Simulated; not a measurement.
**Ti on a La site in LaSb2Au**

Computed with a plane-wave PAW code (scalar-relativistic, PAW set soft_2): PBE, no spin polarisation, 420 eV cutoff, k-mesh 3×3×2 shifted by half a step.

The relaxed host crystal (no gap at this level of theory):

```
CELL_PARAMETERS angstrom
4.48195 0.00000 0.00000
0.00000 4.48195 0.00000
0.00000 0.00000 10.59415
ATOMIC_POSITIONS crystal
La 0.50000 0.00000 0.24758
La 0.00000 0.50000 0.75242
Au 0.00000 0.00000 0.50000
Au 0.50000 0.50000 0.50000
Sb 0.00000 0.00000 0.00000
Sb 0.50000 0.50000 0.00000
Sb 0.50000 0.00000 0.67164
Sb 0.00000 0.50000 0.32836
```

Supercell of 32 atoms, rows of the matrix [[2,0,0],[0,2,0],[0,0,1]] times the cell vectors; Ti on a La site at (0.500, 0.000, 0.248) in fractions of the cell above. Atoms are relaxed at the host's cell. The cell loses 1 of its 8 La, so this is a heavily doped crystal.

Distances from the Ti atom (Å), by shell of the perfect crystal:

```csv
shell,perfect crystal,"relaxed, charge 0"
4 Sb,3.28,3.20
4 Sb,3.45,3.09
4 Au,3.49,3.70
```

```csv
charge,gap of the cell on the mesh (eV)
0,0.00
```

Formation energy of the neutral defect: 3.21 eV, taking atoms from and to the elements' standard states (no corrections for gases), so it belongs to those chemical potentials alone.

Caveats: small supercell, so energies and levels can be off by tenths of an eV; the atoms kept the symmetry of the start, so a distorted state could lie lower.

Wall-clock times, where recorded: PBE single point (32 atoms), 5.5 s; PBE cell relaxation (2 runs, 8 atoms), 12 to 21 s each; PBE relaxation (32 atoms), 95 s. They ran on 8 threads of Intel Xeon Platinum 8375C (Ice Lake). This isn't a like-for-like benchmark. The machines were shared, so the times are rough. The program was a development build.
